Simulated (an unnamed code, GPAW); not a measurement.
# Ballistic transport through an Ir chain with a Sn atom bridging one bond, from relaxation to T(E), part 2 of 4

How well does an Ir chain with a Sn atom bridging one bond conduct once its atoms have relaxed, and how much do cheaper levels lose?

GPAW 26.7.0 and the unnamed code; unnamed-code plane waves; relaxation of the junction with the lead ends held; PAW set soft_1 (the session's first sound run).

So far. Step 2 (Relaxing the atoms): The relaxation lowered the energy of the cell by 0.673 eV.

## 3. Plane waves, PBE

A plane-wave run comes first: its basis does not favour the atoms, so it serves as the reference for the orbital bases.

This step: unnamed-code plane waves; Landauer transmission by layers, zero bias; PAW set soft_1 (unnamed code).

input.yaml

```yaml
crystal:
  lattice:
    - [9.0, 0.0, 0.0]
    - [0.0, 9.0, 0.0]
    - [0.0, 0.0, 37.0]
  atoms:
    - { symbol: Ir, position: [0.5, 0.5, 0.0310810811] }
    - { symbol: Ir, position: [0.5, 0.5, 0.0932432432] }
    - { symbol: Ir, position: [0.5, 0.5, 0.1554054054] }
    - { symbol: Ir, position: [0.5, 0.5, 0.2175675676] }
    - { symbol: Ir, position: [0.5, 0.5, 0.2797297297] }
    - { symbol: Ir, position: [0.5, 0.5, 0.3418918919] }
    - { symbol: Ir, position: [0.5586584281, 0.5585540622, 0.402419335] }
    - { symbol: Ir, position: [0.5088349854, 0.5090281893, 0.4650260082] }
    - { symbol: Sn, position: [0.6845746837, 0.6837639384, 0.4999995755] }
    - { symbol: Ir, position: [0.5088859304, 0.5090047813, 0.5349306801] }
    - { symbol: Ir, position: [0.558476607, 0.5583927582, 0.5975728992] }
    - { symbol: Ir, position: [0.5, 0.5, 0.6581081081] }
    - { symbol: Ir, position: [0.5, 0.5, 0.7202702703] }
    - { symbol: Ir, position: [0.5, 0.5, 0.7824324324] }
    - { symbol: Ir, position: [0.5, 0.5, 0.8445945946] }
    - { symbol: Ir, position: [0.5, 0.5, 0.9067567568] }
    - { symbol: Ir, position: [0.5, 0.5, 0.9689189189] }
kpoints:
  mp_grid: { grid: [1, 1, 2] }
hamiltonian:
  xc: pbe
  pseudopotentials: { kind: paw, paw: { folder: soft_1 } }
scf:
  occupations: { method: fermi_dirac, width: 0.1 }
output:
  transmission:
    leads: [[0, 1]]
    e_range: [-2, 2]
    de: 0.025
    kmesh: [1, 1]
    reduced_basis: true
  write_potential: true
  write_density: true
  volumetric_format: npy
  elf: true
```

Started as:

```
$ dft run input.yaml --threads 4 --pin off --max-ram 8192MiB --backend cpu --events-out ev --progress --plain --runs-dir out
```

Numbers of over 12 decimals in the logs are rounded to 6 here.

The program printed:

```text
[...]
Crystal: 17 atoms, lattice volume = 2997.000 Å³
Basis set: ecut = 420 eV, 58559 PW (Γ)
Bands: 172, of which v1, the nominal top of the filled ones, is band 143 counted from 1 (142 counted from 0)
Symmetry: 1 space group operations
[...]
k-points: 2
[...]
SCF iter   1: F=—  HF=-196958.855030 eV  |F-HF|=—  |Δ(HF+E_count)|=         —  Δρ=2.20e-2  dr2=1.78e1  ethr=3.10e-3  ⟨swp⟩=7.5  Hψ=1383  notcnv=0  defer=1
[...]
SCF iter  12: F=-196954.904981 eV  HF=-196954.904981 eV  |F-HF|=4.30e-8  |Δ(HF+E_count)|=   3.40e-8  Δρ=9.31e-7  dr2=5.37e-8  ethr=3.50e-11  ⟨swp⟩=12.5  Hψ=913  notcnv=0
SCF 1 converged in 12 iterations: F = -196954.904981 eV  dr2 = 5.37e-8
[...]
transmission: 46 of 276 steps passed
transmission: 92 of 276 steps passed
[...]
transmission: 276 of 276 steps passed
WARN: The output density's exchange-correlation potential varies sharply where the density is thin. Do not read a vacuum level from v_tot or v_xc, or from such a field of the output density. On a cell that repeats whose density bears no net charge and no dipole along the vacuum's axis use v_es (v_loc + v_h of the components); under efield.dipole_correction with no amplitude use v_es + v_field, which holds any externa [...]
SCF converged after 12 iterations
Free energy (F): -196954.904981 eV
[...]
Internal energy: -196953.354531 eV  (E = F + TS)
E sigma→0 (E₀):  -196954.129756 eV
Entropy (-TS):   -1.550450 eV (-91.203 meV/atom)
Fermi energy:    -3.156815 eV
[...]
--- Band table (eV) ---
  k-point 0: bands = [... 139 lower, -3.3282, -3.1858, -3.1802, -3.1703, -3.1306, -3.1199, -3.0804, -3.0090, ... 25 higher]
  k-point 1: bands = [... 139 lower, -3.2713, -3.2195, -3.2162, -3.2110, -3.2059, -3.1148, -3.1119, -3.1071, ... 25 higher]
--- Transmission ---
  basis      : 717 plane waves across, 46 finite elements along
  points     : 1, standing for a mesh of 1 x 1
  filling    : by the input's occupations and mesh, since the crystals that have channels conduct as metals do. If one of these is a semiconductor, that mesh has misplaced its level
  energies   : 161 from -2.000000 to 2.000000 eV about the Fermi level, 0.025000 eV apart; the leads are filled to 0.000000 eV, and channels, transmission and decay are at 0.000000 eV
  crystal 0  : Ir1, at the sites [0, 1], period 2.3000 Å, over 27.60 Å; its Hamiltonian steps by up to 11.8 meV
    offset         : up to 0.0000 Å between an atom of the period and one for which it stands
    filled         : 5.8 meV over the level at which it is neutral
    channels       : 6.000000e0 a spin
    conductance    : 5.5486e14 S/m² at 300 K; may be off by some 0.0 % by where its bands' edges are placed, 0.6 % from the distance to neutral
  junction   : crystal 0 to crystal 0, 0.70 to 35.40 Å
    transmission   : 3.278984e0 a spin
    error estimate : 1.275042e-3 a spin from the reduction of the transverse basis, at the most 4.493099e-3 at -0.975000 eV
    conductance    : 3.0528e14 S/m² at 300 K (3.0458e14 on every other energy)
    error estimate : 0.2 % from the energy spacing and 0.0 % from band edges of the leads and from resonances (wavevectors taken as independent; lower de), 0.1 % from the reduction of the transverse basis, 2.6 % from the steps of its leads' Hamiltonians or their offsets (lay more layers), 0.6 % from the distance to neutral
    resistance     : 1.4735e-3 Ω µm² beyond half of each lead's own
```

The job ended after 1.8 min (4 threads of AMD EPYC 9R14 (Zen 4), shared host; peak memory 4.8 GiB; 5.3 min of CPU time).

In the SCF lines HF is the Harris–Foulkes energy and dr2 the Hartree energy of the density residual, in eV; the loop may stop once dr2 is under the threshold and the program's other checks hold. Hψ counts applications of the Hamiltonian.

Numbers from this step:

```yaml
lead_level: 0 eV from the Fermi level
transmission_at_the_fermi_level_one_spin: 3.279
open_channels_of_the_lead_at_the_fermi_level_one_spin: 6
step_of_the_potential_along_the_lead: 11.8 meV
offset_of_the_lead: 0 Å
filling_of_the_lead_less_its_bulk_value_in_size: 5.8 meV
conductance: 3.191 G₀
```

One spin. Table of transmission, zone mean by energy, zero at the Fermi level:

| energy (eV) | transmission, zone mean |
| --- | --- |
| -2.000 | 2.25 |
| -1.900 | 3.15 |
| -1.825 | 3.33 |
| -1.800 | 3.31 |
| -1.700 | 3.08 |
| -1.600 | 2.81 |
| -1.500 | 2.66 |
| -1.400 | 2.73 |
| -1.300 | 3.23 |
| -1.200 | 3.62 |
| -1.150 | 3.68 |
| -1.100 | 3.51 |
| -1.000 | 3.42 |
| -0.900 | 3.94 |
| -0.800 | 4.21 |
| -0.750 | 4.24 |
| -0.700 | 4.23 |
| -0.600 | 4.06 |
| -0.500 | 3.78 |
| -0.400 | 3.56 |
| -0.300 | 3.42 |
| -0.200 | 3.38 |
| -0.100 | 3.36 |
| 0.000 | 3.28 |
| 0.100 | 2.51 |
| 0.200 | 2.16 |
| 0.300 | 2.05 |
| 0.400 | 2.05 |
| 0.500 | 2.05 |
| 0.600 | 2.02 |
| 0.700 | 1.90 |
| 0.800 | 1.68 |
| 0.900 | 1.35 |
| 1.000 | 1.07 |
| 1.100 | 1.13 |
| 1.200 | 1.19 |
| 1.300 | 1.25 |
| 1.400 | 1.34 |
| 1.500 | 1.54 |
| 1.600 | 1.85 |
| 1.700 | 1.12 |
| 1.800 | 0.885 |
| 1.900 | 0.863 |
| 2.000 | 0.857 |

One spin. Table of open channels, zone mean by energy, zero at the Fermi level:

energy (eV), open channels, zone mean and a bar from the least value:
```
   -2.000       3.00 
   -1.800       4.00 ##########
   -1.600       4.00 ##########
   -1.400       6.00 ##############################
   -1.200       6.00 ##############################
   -1.000       6.00 ##############################
   -0.800       6.00 ##############################
   -0.600       6.00 ##############################
   -0.400       6.00 ##############################
   -0.200       6.00 ##############################
    0.000       6.00 ##############################
    0.200       4.00 ##########
    0.400       4.00 ##########
    0.600       4.00 ##########
    0.800       4.00 ##########
    1.000       3.00 
    1.200       3.00 
    1.400       3.00 
    1.600       3.00 
    1.800       3.00 
    2.000       3.00
```

Crystal 0, spin -, k parallel (0, 0); distinct values, listed up to 1.5 1/Å. The Im kz of the slowest decaying states by energy, zero at the Fermi level:

| energy (eV) | decay 1 (Å⁻¹) | decay 2 (Å⁻¹) | decay 3 (Å⁻¹) | decay 4 (Å⁻¹) |
| --- | --- | --- | --- | --- |
| -2.000 | 0.0275 | 0.549 | 0.550 | 1.33 |
| -1.800 | 0.446 | 0.447 | 1.31 | 1.31 |
| -1.600 | 0.302 | 0.303 | 1.29 | 1.29 |
| -1.400 | 1.27 | 1.27 | 1.33 | 1.44 |
| -1.200 | 1.25 | 1.25 | 1.31 | 1.42 |
| -1.000 | 1.23 | 1.23 | 1.29 | 1.40 |
| -0.800 | 1.21 | 1.21 | 1.27 | 1.39 |
| -0.600 | 1.19 | 1.19 | 1.25 | 1.37 |
| -0.400 | 1.17 | 1.17 | 1.23 | 1.35 |
| -0.200 | 1.14 | 1.14 | 1.21 | 1.33 |
| 0.000 | 1.12 | 1.12 | 1.18 | 1.31 |
| 0.200 | 0.244 | 0.244 | 1.10 | 1.10 |
| 0.400 | 0.367 | 0.367 | 1.07 | 1.07 |
| 0.600 | 0.450 | 0.450 | 1.05 | 1.05 |
| 0.800 | 0.514 | 0.514 | 1.02 | 1.02 |
| 1.000 | 0.0966 | 0.566 | 0.566 | 1.00 |
| 1.200 | 0.198 | 0.610 | 0.610 | 0.975 |
| 1.400 | 0.258 | 0.647 | 0.647 | 0.949 |
| 1.600 | 0.304 | 0.680 | 0.923 | 0.923 |
| 1.800 | 0.340 | 0.709 | 0.709 | 0.896 |
| 2.000 | 0.371 | 0.734 | 0.734 | 0.869 |

Crystal 0, spin -, k parallel (0, 0). The Re kz of states that move upwards by energy, zero at the Fermi level:

| energy (eV) | channel 1 (Å⁻¹) | channel 2 (Å⁻¹) | channel 3 (Å⁻¹) | channel 4 (Å⁻¹) | channel 5 (Å⁻¹) | channel 6 (Å⁻¹) |
| --- | --- | --- | --- | --- | --- | --- |
| -2.0000 | -0.681 | -0.681 | 0.707 | - | - | - |
| -1.7500 | -0.640 | -0.640 | 0.292 | 0.728 | - | - |
| -1.5000 | -0.601 | -0.601 | 0.415 | 0.750 | - | - |
| -1.2500 | -0.563 | -0.562 | 0.337 | 0.338 | 0.511 | 0.772 |
| -1.0000 | -0.525 | -0.525 | 0.527 | 0.527 | 0.592 | 0.795 |
| -0.7500 | -0.488 | -0.488 | 0.662 | 0.681 | 0.681 | 0.822 |
| -0.5000 | -0.452 | -0.452 | 0.722 | 0.827 | 0.827 | 0.855 |
| -0.2500 | -0.416 | -0.416 | 0.770 | 0.897 | 0.983 | 0.984 |
| 0.0000 | -0.380 | -0.380 | 0.807 | 0.951 | 1.21 | 1.21 |
| 0.2500 | -0.344 | -0.344 | 0.835 | 1.02 | - | - |
| 0.5000 | -0.308 | -0.308 | 0.860 | 1.09 | - | - |
| 0.7500 | -0.271 | -0.271 | 0.882 | 1.19 | - | - |
| 1.0000 | -0.233 | -0.233 | 0.902 | - | - | - |
| 1.2500 | -0.194 | -0.194 | 0.922 | - | - | - |
| 1.5000 | -0.153 | -0.153 | 0.941 | - | - | - |
| 1.7500 | -0.108 | -0.108 | 0.961 | - | - | - |
| 2.0000 | -0.0507 | -0.0503 | 0.980 | - | - | - |

The electrostatic potential energy of an electron (with the applied field's), less the Fermi level, planar mean oscillates, so the rows of the table below give means over windows of 2.22 Å about each position, cut where the curve ends. Its first 14 maxima inside the range that stand out by 2 % of the span (Å: eV): 2.4: 5.26, 4.6: 5.27, 7.0: 5.25, 9.2: 5.24, 11.5: 5.18, 13.8: 4.99, 16.0: 4.84, 18.5: 3.41, 21.0: 4.84, 23.2: 5.00, 25.5: 5.18, 27.8: 5.24, 30.0: 5.25, 32.4: 5.27. Its first 14 minima: 1.2: 3.38, 3.4: 3.37, 5.8: 3.37, 8.0: 3.36, 10.4: 3.32, 12.7: 3.25, 14.9: 3.11, 17.5: 2.51, 19.5: 2.51, 22.1: 3.11, 24.3: 3.26, 26.6: 3.32, 29.0: 3.36, 31.2: 3.37.

Electrostatic potential energy of an electron (with the applied field's), less the Fermi level, planar mean against z; means over each step:

z (Å), electrostatic potential energy of an electron (with the applied field's), less the Fermi level, planar mean (eV) and a bar from the least value:
```
     1.11       4.28 #############################
     3.33       4.28 #############################
     5.55       4.28 #############################
     7.77       4.27 #############################
     9.99       4.24 ############################
    12.21       4.19 ###########################
    14.43       4.02 #######################
    16.65       3.65 ################
    18.87       2.89 
    21.09       3.94 ######################
    23.31       4.08 #########################
    25.53       4.26 ############################
    27.75       4.31 #############################
    29.97       4.33 ##############################
    32.19       4.34 ##############################
    34.41       4.34 ##############################
    36.63       4.01 #######################
```

The valence density, planar mean oscillates, so the rows of the table below give means over windows of 2.22 Å about each position, cut where the curve ends. Its first 14 maxima inside the range that stand out by 2 % of the span (Å: e/Å³): 1.2: 0.180, 3.4: 0.180, 5.8: 0.180, 8.0: 0.179, 10.4: 0.181, 12.6: 0.179, 14.9: 0.179, 17.2: 0.188, 18.5: 0.173, 19.8: 0.187, 22.1: 0.179, 24.4: 0.179, 26.6: 0.181, 29.0: 0.179. Its first 14 minima: 2.4: 0.0282, 4.6: 0.0277, 7.0: 0.0280, 9.2: 0.0278, 11.5: 0.0281, 13.8: 0.0291, 16.0: 0.0270, 17.9: 0.105, 19.1: 0.105, 21.0: 0.0270, 23.2: 0.0291, 25.5: 0.0281, 27.8: 0.0278, 30.0: 0.0280.

Valence density, planar mean against z; means over each step:

z (Å), valence density, planar mean (e/Å³) and a bar from the least value:
```
     1.11      0.094 ###
     3.33      0.093 ###
     5.55      0.093 ###
     7.77      0.093 ###
     9.99      0.093 ###
    12.21      0.093 ###
    14.43      0.094 ###
    16.65      0.097 #####
    18.87      0.144 ##############################
    21.09      0.088 
    23.31      0.093 ###
    25.53      0.088 
    27.75      0.088 
    29.97      0.088 
    32.19      0.089 
    34.41      0.089 #
    36.63      0.116 ###############
```

ELF in the ca plane at fractional y = 0.500, with atoms of Ir within 0.2 Å of it. It is the smooth field of the valence electrons, not physical close to the nuclei.

Values, 13 rows by 16 columns, each cell a mean:
```
0.00 0.00 0.00 0.00 0.00 0.00 0.00 0.00 0.01 0.01 0.00 0.00 0.01 0.00 0.00 0.00
0.01 0.00 0.01 0.01 0.03 0.03 0.01 0.02 0.05 0.04 0.01 0.01 0.03 0.02 0.01 0.00
0.05 0.03 0.04 0.05 0.10 0.12 0.05 0.09 0.11 0.11 0.07 0.07 0.14 0.07 0.05 0.04
0.17 0.15 0.19 0.20 0.23 0.25 0.19 0.29 0.25 0.28 0.25 0.19 0.27 0.20 0.20 0.17
0.31 0.30 0.33 0.34 0.33 0.39 0.32 0.40 0.36 0.38 0.37 0.30 0.42 0.32 0.33 0.33
0.52 0.39 0.46 0.44 0.43 0.51 0.38 0.54 0.36 0.43 0.49 0.38 0.55 0.37 0.51 0.39
0.53 0.43 0.50 0.48 0.40 0.44 0.40 0.54 0.39 0.48 0.51 0.37 0.46 0.38 0.53 0.43
0.46 0.35 0.40 0.38 0.34 0.34 0.28 0.45 0.30 0.35 0.38 0.31 0.33 0.30 0.47 0.34
0.28 0.26 0.26 0.24 0.17 0.16 0.16 0.26 0.21 0.23 0.22 0.15 0.17 0.18 0.28 0.25
0.14 0.11 0.13 0.12 0.04 0.03 0.05 0.11 0.08 0.10 0.10 0.04 0.03 0.07 0.14 0.11
0.03 0.02 0.03 0.03 0.01 0.00 0.01 0.03 0.02 0.02 0.02 0.01 0.00 0.01 0.04 0.02
0.00 0.00 0.00 0.00 0.00 0.00 0.00 0.00 0.00 0.00 0.00 0.00 0.00 0.00 0.01 0.00
0.00 0.00 0.00 0.00 0.00 0.00 0.00 0.00 0.00 0.00 0.00 0.00 0.00 0.00 0.00 0.00
```
Columns run along c (16.0 Å, from fractional 0.27 to 0.70 of the cell), rows up along a (9.0 Å). Atoms in or near the plane, at fractional coordinates: Ir at (0.28, 0.50), Ir at (0.34, 0.50), Ir at (0.47, 0.51), Ir at (0.53, 0.51), Ir at (0.66, 0.50).

Electrostatic potential energy in the ca plane at fractional y = 0.500, with atoms of Ir within 0.2 Å of it. With pseudopotentials it is smooth inside the atoms' cores, unlike the true potential.

Ten even steps from '0' (-66 eV) to '9' (3 eV), each cell a mean:
```
99999999999999999999999999999999999999999999
99999999999999999999999999999999999999999999
99999999999999999999999999999999999999999999
99999999999999999999999999999999999999999999
99999999999999999999999999999999999999999999
99999999999999999999999999999999999999999999
99999999999999999999999999999999999999999999
99999999999998899999999999999999988999999999
98899999899976568998889999888999755789998999
65578875568852137875347898534788511478755689
20037730026741026851004885100377400377400168
00016610005863247830002784000168632577100047
00026610015887778851003785100378877887200047
42358852247999999975347898534689999998632478
87789987789999999998889999888999999999877899
99999999999999999999999999999999999999999999
99999999999999999999999999999999999999999999
99999999999999999999999999999999999999999999
99999999999999999999999999999999999999999999
99999999999999999999999999999999999999999999
99999999999999999999999999999999999999999999
99999999999999999999999999999999999999999999
99999999999999999999999999999999999999999999
99999999999999999999999999999999999999999999
```
Columns run along c (16.0 Å, from fractional 0.27 to 0.70 of the cell; values clipped at the 3rd and 97th percentile), rows up along a (9.0 Å). Atoms in or near the plane, at fractional coordinates: Ir at (0.28, 0.50), Ir at (0.34, 0.50), Ir at (0.47, 0.51), Ir at (0.53, 0.51), Ir at (0.66, 0.50).

Valence density in the ca plane at fractional y = 0.500, with atoms of Ir within 0.2 Å of it. It is the smooth field of the valence electrons, not physical close to the nuclei.

Ten steps, logarithmic in the rise over the least value, from '0' (0.0 e/Å³) to '9' (9.3 e/Å³), each cell a mean:
```
00000000000000000000000000000000000000000000
00000000000000000000000000000000000000000000
00000000000000000000000000000000000000000000
00000000000000000000000000000000000000000000
00000000000000000000000000000000000000000000
00000000000000000000000000000000000000000000
00000000000011111000111111110000111100000000
11110111111123322111221111221111233211111110
23322223322345653223433222343323466432233222
56643346654467874346764334676534688643466543
89874478975468875468996445899754688754689854
99985589986457764479997446999854577645899965
89975589985345543368997435899743455434799864
68754467864222222246764334677532222223578643
34432234432111111123332212333211111112344322
12211112211000000011111101111100000001112111
00000000000000000000000000000000000000000000
00000000000000000000000000000000000000000000
00000000000000000000000000000000000000000000
00000000000000000000000000000000000000000000
00000000000000000000000000000000000000000000
00000000000000000000000000000000000000000000
00000000000000000000000000000000000000000000
00000000000000000000000000000000000000000000
```
Columns run along c (16.0 Å, from fractional 0.27 to 0.70 of the cell), rows up along a (9.0 Å). Atoms in or near the plane, at fractional coordinates: Ir at (0.28, 0.50), Ir at (0.34, 0.50), Ir at (0.47, 0.51), Ir at (0.53, 0.51), Ir at (0.66, 0.50).

T at the Fermi level is 3.28 of 6 open channels a spin, without spin-orbit coupling, which is large for these atoms.

(Continued in part 3 of 4.)

[Logs are printed without paths, hosts, clocks, repeated set-up lines and the standing remarks that a program may print on its own settings, such as how far it seeks lower states.]

[Hosts, paths, dates, database ids (printed as entryN), source tags and the programs' standing remarks are cut or masked in the printed files.]
